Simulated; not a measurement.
# Eigenvalues along a path: TiAu

```yaml
crystal:
  lattice:
    - [4.62410, 0.00000, 0.00000]
    - [0.00000, 3.00299, 0.00000]
    - [0.00000, 0.00000, 4.93371]
  atoms:
    - { symbol: Ti, position: [0.25000, 0.00000, 0.81304] }
    - { symbol: Ti, position: [0.75000, 0.00000, 0.18696] }
    - { symbol: Au, position: [0.25000, 0.50000, 0.31953] }
    - { symbol: Au, position: [0.75000, 0.50000, 0.68047] }
```

The cell comes from a relaxation on PAW files under the same functional, begun from a database entry that needn't be the ground state.

Level of theory: DFT with PBE, scalar-relativistic, in the program; a Γ-centred 8×12×7 k mesh, Fermi–Dirac smearing of 0.05 eV, spin-polarised from start moments Ti1 1, Ti2 1 μB. LAPW: all electrons, basis error target 0.5 meV/atom.

The magnetic state is the one reached from the start moments; other orders weren't searched. Spin–orbit coupling is left out, which matters for the heavy atoms.

Path points, in fractions of the reciprocal vectors: Γ (0.000, 0.000, 0.000), X (0.500, 0.000, 0.000), S (0.500, 0.500, 0.000), Y (0.000, 0.500, 0.000), Z (0.000, 0.000, 0.500), U (0.500, 0.000, 0.500), R (0.500, 0.500, 0.500), T (0.000, 0.500, 0.500). Levels in eV from the Fermi level, spin up; bands 41 to 66, counted from the lowest band of the run. The gap is zero, the pressure 0.02 GPa.

```
# k(1/Å) point b41 b42 b43 b44 b45 b46 b47 b48 b49 b50 b51 b52 b53 b54 b55 b56 b57 b58 b59 b60 b61 b62 b63 b64 b65 b66
0.000 Γ -8.71 -6.41 -6.32 -6.22 -6.10 -4.61 -4.44 -4.40 -3.97 -3.82 -3.75 -2.74 -1.26 -0.66 -0.38 -0.38 -0.32 1.36 1.80 1.80 2.06 2.22 2.57 4.09 5.37 7.62
0.097 - -8.67 -6.40 -6.30 -6.30 -5.99 -4.60 -4.46 -4.45 -3.98 -3.81 -3.78 -2.77 -1.18 -0.67 -0.66 -0.33 -0.20 1.37 1.77 1.81 2.07 2.18 2.51 4.07 5.50 7.45
0.194 - -8.54 -6.42 -6.36 -6.26 -5.83 -4.63 -4.57 -4.47 -3.99 -3.85 -3.78 -2.88 -0.99 -0.95 -0.70 -0.33 -0.11 1.38 1.69 1.82 2.06 2.10 2.33 4.00 5.81 7.08
0.291 - -8.33 -6.48 -6.36 -6.19 -5.67 -4.88 -4.52 -4.48 -3.99 -3.93 -3.74 -3.13 -1.22 -0.80 -0.59 -0.36 -0.03 1.38 1.61 1.85 1.90 2.08 2.12 3.84 6.06 6.71
0.388 - -8.05 -6.54 -6.32 -6.10 -5.53 -5.16 -4.49 -4.48 -4.03 -3.98 -3.72 -3.50 -1.27 -0.84 -0.39 -0.29 0.05 1.24 1.53 1.72 1.88 1.92 2.12 3.60 6.12 6.41
0.485 - -7.72 -6.64 -6.24 -5.98 -5.46 -5.43 -4.49 -4.45 -4.12 -3.94 -3.88 -3.72 -1.18 -0.89 -0.38 -0.03 0.14 0.89 1.46 1.58 1.92 1.99 2.10 3.29 6.09 6.22
0.582 - -7.38 -6.80 -6.11 -5.87 -5.65 -5.50 -4.49 -4.46 -4.19 -4.14 -3.88 -3.75 -1.06 -0.94 -0.26 0.12 0.20 0.46 1.42 1.48 1.97 2.06 2.23 2.93 6.06 6.10
0.679 X -7.05 -7.05 -5.95 -5.95 -5.63 -5.63 -4.47 -4.47 -4.22 -4.22 -3.81 -3.81 -0.98 -0.98 0.02 0.02 0.23 0.23 1.43 1.43 2.02 2.02 2.56 2.56 6.05 6.05
0.829 - -6.94 -6.94 -5.91 -5.91 -5.59 -5.59 -4.56 -4.56 -4.24 -4.24 -3.86 -3.86 -0.92 -0.92 0.05 0.05 0.19 0.19 1.42 1.42 1.84 1.84 2.90 2.90 6.08 6.08
0.978 - -6.63 -6.63 -5.81 -5.81 -5.47 -5.47 -4.78 -4.78 -4.32 -4.32 -3.95 -3.95 -0.77 -0.77 0.10 0.10 0.15 0.15 1.39 1.39 1.67 1.67 3.57 3.57 6.17 6.17
1.128 - -6.22 -6.22 -5.69 -5.69 -5.20 -5.20 -5.02 -5.02 -4.47 -4.47 -4.03 -4.03 -0.67 -0.67 0.08 0.08 0.22 0.22 1.36 1.36 1.62 1.62 4.36 4.36 6.31 6.31
1.277 - -5.96 -5.96 -5.58 -5.58 -5.20 -5.20 -4.80 -4.80 -4.49 -4.49 -4.03 -4.03 -0.72 -0.72 0.08 0.08 0.29 0.29 1.40 1.40 1.71 1.71 5.13 5.13 6.42 6.42
1.427 - -5.95 -5.95 -5.55 -5.55 -5.16 -5.16 -4.86 -4.86 -4.23 -4.23 -3.51 -3.51 -0.84 -0.84 -0.01 -0.01 0.15 0.15 1.66 1.66 1.89 1.89 4.98 4.98 6.24 6.24
1.576 - -6.02 -6.02 -5.55 -5.55 -5.16 -5.16 -4.86 -4.86 -4.21 -4.21 -2.50 -2.50 -0.95 -0.95 -0.50 -0.50 0.04 0.04 1.87 1.87 2.29 2.29 3.99 3.99 6.63 6.63
1.726 S -6.06 -6.06 -5.55 -5.55 -5.18 -5.18 -4.83 -4.83 -4.21 -4.21 -1.52 -1.52 -1.39 -1.39 -0.91 -0.91 0.02 0.02 1.93 1.93 2.67 2.67 3.42 3.42 6.83 6.83
1.823 - -6.11 -5.98 -5.66 -5.51 -5.26 -5.10 -4.83 -4.82 -4.32 -3.98 -1.61 -1.54 -1.52 -1.31 -1.11 -0.69 -0.13 0.26 1.80 2.07 2.27 3.12 3.31 3.64 6.18 7.40
1.920 - -6.13 -5.89 -5.81 -5.53 -5.33 -5.05 -4.94 -4.77 -4.17 -3.76 -1.93 -1.61 -1.55 -1.31 -1.22 -0.49 -0.22 0.57 1.72 1.91 2.17 3.25 3.63 4.02 5.55 7.62
2.017 - -6.12 -5.96 -5.81 -5.57 -5.33 -5.12 -5.03 -4.67 -3.88 -3.60 -2.32 -1.68 -1.58 -1.33 -1.25 -0.32 -0.30 0.90 1.60 1.69 2.22 3.21 4.09 4.54 5.08 7.46
2.114 - -6.09 -6.08 -5.79 -5.61 -5.29 -5.24 -5.05 -4.54 -3.55 -3.55 -2.73 -1.67 -1.61 -1.32 -1.26 -0.38 -0.19 1.24 1.31 1.69 2.22 3.17 4.08 5.17 5.22 7.24
2.211 - -6.17 -6.05 -5.80 -5.63 -5.42 -5.09 -5.07 -4.41 -3.60 -3.24 -3.11 -1.66 -1.57 -1.27 -1.25 -0.47 -0.12 1.06 1.50 1.74 2.21 3.12 3.76 5.84 5.85 7.05
2.308 - -6.22 -6.01 -5.82 -5.63 -5.52 -5.13 -4.89 -4.28 -3.71 -3.41 -3.01 -1.71 -1.46 -1.23 -1.21 -0.56 -0.09 0.88 1.62 1.85 2.20 3.07 3.52 6.42 6.58 6.94
2.405 Y -6.24 -6.00 -5.83 -5.62 -5.57 -5.15 -4.80 -4.22 -3.77 -3.54 -2.92 -1.73 -1.42 -1.22 -1.18 -0.60 -0.08 0.81 1.64 1.92 2.20 3.04 3.43 6.68 6.90 7.07
2.554 - -6.36 -5.97 -5.78 -5.65 -5.57 -5.11 -4.76 -4.24 -3.93 -3.77 -3.09 -1.69 -1.47 -1.41 -0.83 -0.58 0.12 0.85 1.65 1.91 2.02 3.11 3.50 5.90 6.80 6.96
2.704 - -6.72 -5.91 -5.74 -5.62 -5.53 -5.00 -4.65 -4.64 -4.24 -3.76 -3.60 -1.90 -1.56 -1.36 -0.54 -0.27 0.45 0.96 1.57 1.70 1.89 3.47 3.65 4.93 5.78 6.51
2.853 - -7.25 -5.91 -5.87 -5.39 -5.39 -5.24 -4.94 -4.46 -4.29 -4.23 -3.75 -2.19 -1.36 -1.31 -0.48 -0.08 0.75 1.03 1.13 1.75 1.86 3.84 4.02 4.45 4.65 6.28
3.003 - -7.82 -6.02 -5.97 -5.71 -5.31 -5.14 -5.08 -4.37 -4.33 -4.25 -3.74 -2.41 -1.25 -1.10 -0.42 -0.22 0.41 1.18 1.28 1.79 1.89 3.42 3.62 4.01 5.69 6.05
3.152 - -8.29 -6.17 -6.04 -6.03 -5.83 -4.89 -4.78 -4.37 -4.20 -4.04 -3.74 -2.58 -1.23 -0.79 -0.43 -0.38 -0.02 1.36 1.56 1.80 2.00 2.73 2.94 4.12 5.75 7.16
3.302 - -8.61 -6.32 -6.25 -6.14 -6.08 -4.69 -4.54 -4.39 -4.04 -3.89 -3.74 -2.70 -1.25 -0.60 -0.50 -0.35 -0.29 1.36 1.80 1.91 2.06 2.16 2.66 4.12 5.47 7.82
3.451 Γ -8.71 -6.41 -6.32 -6.22 -6.10 -4.61 -4.44 -4.40 -3.97 -3.82 -3.75 -2.74 -1.26 -0.66 -0.38 -0.38 -0.32 1.36 1.80 1.80 2.06 2.22 2.57 4.09 5.37 7.62
3.542 - -8.68 -6.40 -6.30 -6.22 -6.08 -4.61 -4.43 -4.42 -3.97 -3.83 -3.79 -2.84 -1.26 -0.67 -0.40 -0.39 -0.34 1.46 1.78 1.79 2.02 2.23 2.39 4.34 5.36 7.51
3.633 - -8.57 -6.38 -6.26 -6.21 -6.03 -4.59 -4.46 -4.39 -3.95 -3.88 -3.84 -3.09 -1.26 -0.71 -0.46 -0.43 -0.37 1.70 1.74 1.78 1.92 2.04 2.24 4.82 5.42 7.20
3.724 - -8.40 -6.38 -6.21 -6.15 -5.95 -4.57 -4.54 -4.34 -4.03 -3.93 -3.87 -3.42 -1.26 -0.75 -0.53 -0.48 -0.40 1.59 1.67 1.76 1.79 2.15 2.26 5.04 5.82 6.75
3.815 - -8.17 -6.42 -6.16 -6.06 -5.85 -4.68 -4.55 -4.28 -4.21 -3.92 -3.89 -3.74 -1.27 -0.80 -0.59 -0.53 -0.43 1.32 1.46 1.64 1.74 2.27 2.63 5.03 6.22 6.28
3.906 - -7.91 -6.50 -6.11 -5.95 -5.74 -4.87 -4.53 -4.39 -4.21 -3.96 -3.92 -3.90 -1.28 -0.83 -0.62 -0.59 -0.46 1.04 1.35 1.52 1.72 2.29 3.16 4.99 5.64 6.48
3.997 - -7.67 -6.62 -6.06 -5.88 -5.65 -5.04 -4.53 -4.51 -4.16 -4.08 -3.94 -3.90 -1.29 -0.86 -0.64 -0.62 -0.49 0.85 1.27 1.44 1.71 2.30 3.72 4.96 5.06 6.53
4.088 Z -7.56 -6.69 -6.04 -5.85 -5.61 -5.11 -4.58 -4.50 -4.14 -4.11 -3.95 -3.90 -1.29 -0.86 -0.64 -0.63 -0.49 0.78 1.24 1.41 1.71 2.30 4.11 4.66 4.96 6.54
4.185 - -7.53 -6.69 -6.03 -5.85 -5.58 -5.07 -4.61 -4.49 -4.18 -4.12 -3.91 -3.89 -1.31 -0.89 -0.77 -0.73 -0.36 0.80 1.24 1.34 1.76 2.27 3.77 4.11 5.64 6.95
4.282 - -7.44 -6.69 -5.99 -5.85 -5.50 -4.94 -4.70 -4.47 -4.24 -4.15 -3.89 -3.83 -1.36 -1.18 -0.90 -0.84 -0.16 0.82 1.20 1.25 1.85 2.19 3.12 3.58 6.57 7.83
4.379 - -7.30 -6.69 -5.93 -5.85 -5.41 -4.79 -4.72 -4.44 -4.29 -4.21 -3.88 -3.75 -1.68 -1.47 -0.96 -0.92 0.05 0.81 1.07 1.25 1.91 2.08 2.49 3.15 7.57 8.88
4.476 - -7.13 -6.68 -5.86 -5.84 -5.30 -4.84 -4.44 -4.40 -4.33 -4.31 -3.85 -3.69 -2.23 -1.66 -1.01 -0.97 0.24 0.76 0.97 1.23 1.94 1.98 2.02 2.80 8.61 10.00
4.573 - -6.96 -6.67 -5.83 -5.82 -5.17 -4.83 -4.42 -4.38 -4.35 -4.15 -3.81 -3.66 -2.71 -1.95 -1.06 -1.02 0.37 0.69 0.92 1.17 1.79 1.91 1.94 2.50 9.63 11.10
4.670 - -6.82 -6.68 -5.83 -5.81 -5.03 -4.80 -4.43 -4.37 -4.37 -4.04 -3.76 -3.67 -2.91 -2.32 -1.08 -1.05 0.44 0.60 0.93 1.08 1.81 1.89 1.92 2.22 10.57 11.77
4.767 U -6.72 -6.72 -5.82 -5.82 -4.89 -4.89 -4.37 -4.37 -4.23 -4.23 -3.70 -3.70 -2.70 -2.70 -1.07 -1.07 0.51 0.51 0.99 0.99 1.90 1.90 1.98 1.98 11.38 11.38
4.917 - -6.63 -6.63 -5.79 -5.79 -4.92 -4.92 -4.69 -4.69 -3.93 -3.93 -3.79 -3.79 -2.64 -2.64 -0.97 -0.97 0.58 0.58 1.00 1.00 1.88 1.88 2.00 2.00 11.36 11.36
5.066 - -6.40 -6.40 -5.65 -5.65 -5.15 -5.15 -4.88 -4.88 -4.08 -4.08 -3.53 -3.53 -2.48 -2.48 -0.69 -0.69 0.77 0.77 1.04 1.04 1.85 1.85 2.06 2.06 10.77 10.77
5.216 - -6.21 -6.21 -5.61 -5.61 -5.16 -5.16 -4.93 -4.93 -4.36 -4.36 -3.25 -3.25 -2.16 -2.16 -0.33 -0.33 0.96 0.96 1.13 1.13 1.80 1.80 2.13 2.13 9.25 9.25
5.365 - -6.15 -6.15 -5.92 -5.92 -4.98 -4.98 -4.79 -4.79 -4.35 -4.35 -3.04 -3.04 -1.66 -1.66 0.02 0.02 0.98 0.98 1.35 1.35 1.76 1.76 2.22 2.22 7.65 7.65
5.515 - -6.24 -6.24 -6.07 -6.07 -5.02 -5.02 -4.96 -4.96 -3.71 -3.71 -2.73 -2.73 -1.08 -1.08 0.27 0.27 0.82 0.82 1.57 1.57 1.79 1.79 2.28 2.28 6.27 6.27
5.664 - -6.39 -6.39 -6.08 -6.08 -5.11 -5.11 -5.05 -5.05 -3.39 -3.39 -2.02 -2.02 -0.56 -0.56 0.34 0.34 0.41 0.41 1.75 1.75 1.91 1.91 2.29 2.29 5.31 5.31
5.813 R -6.44 -6.44 -6.08 -6.08 -5.16 -5.16 -5.06 -5.06 -3.33 -3.33 -1.51 -1.51 -0.18 -0.18 -0.08 -0.08 0.30 0.30 1.83 1.83 1.99 1.99 2.26 2.26 4.97 4.97
5.910 - -6.49 -6.37 -6.16 -5.97 -5.24 -5.16 -5.16 -4.88 -3.41 -3.35 -1.55 -1.47 -0.33 -0.33 -0.16 0.04 0.34 0.47 1.75 1.80 1.91 2.18 2.21 2.50 4.92 5.12
6.008 - -6.50 -6.28 -6.20 -5.82 -5.41 -5.20 -5.16 -4.70 -3.60 -3.45 -1.56 -1.45 -0.67 -0.40 -0.34 0.20 0.28 0.75 1.70 1.75 1.96 2.25 2.42 2.84 4.99 5.35
6.105 - -6.47 -6.20 -6.20 -5.68 -5.54 -5.27 -5.13 -4.54 -3.84 -3.58 -1.54 -1.46 -1.01 -0.61 -0.23 0.12 0.20 1.03 1.77 1.79 1.99 2.43 2.60 3.18 5.19 5.64
6.202 - -6.40 -6.15 -6.15 -5.70 -5.48 -5.40 -5.05 -4.44 -4.09 -3.72 -1.49 -1.48 -1.35 -0.78 -0.05 -0.05 0.06 1.29 1.82 1.94 2.00 2.67 2.73 3.48 5.56 5.96
6.299 - -6.29 -6.12 -6.08 -5.78 -5.55 -5.35 -4.95 -4.50 -4.19 -3.84 -1.63 -1.50 -1.43 -0.89 -0.20 -0.12 0.12 1.52 1.83 1.99 2.11 2.83 2.88 3.70 6.09 6.26
6.396 - -6.15 -6.11 -6.00 -5.84 -5.72 -5.25 -4.86 -4.66 -4.16 -3.93 -1.83 -1.51 -1.37 -0.96 -0.29 -0.27 0.24 1.70 1.84 1.94 2.22 2.88 3.01 3.84 6.49 6.76
6.493 T -6.11 -6.06 -5.97 -5.85 -5.83 -5.21 -4.83 -4.73 -4.14 -3.96 -1.90 -1.51 -1.35 -0.98 -0.33 -0.32 0.28 1.81 1.84 1.87 2.26 2.90 3.06 3.89 6.57 7.33
```

The run behind this (4 atoms in its input) took 2.8 min of wall time on 2 threads of Intel Xeon 6975P-C (Granite Rapids), with a peak memory of 2.4 GiB. Launch command: `dft run input.yaml --threads 2 --pin off --max-ram 6144MiB --backend cpu --events-out ev --progress --plain --runs-dir out`. The host was shared, so the time is rough. The program was a development build.
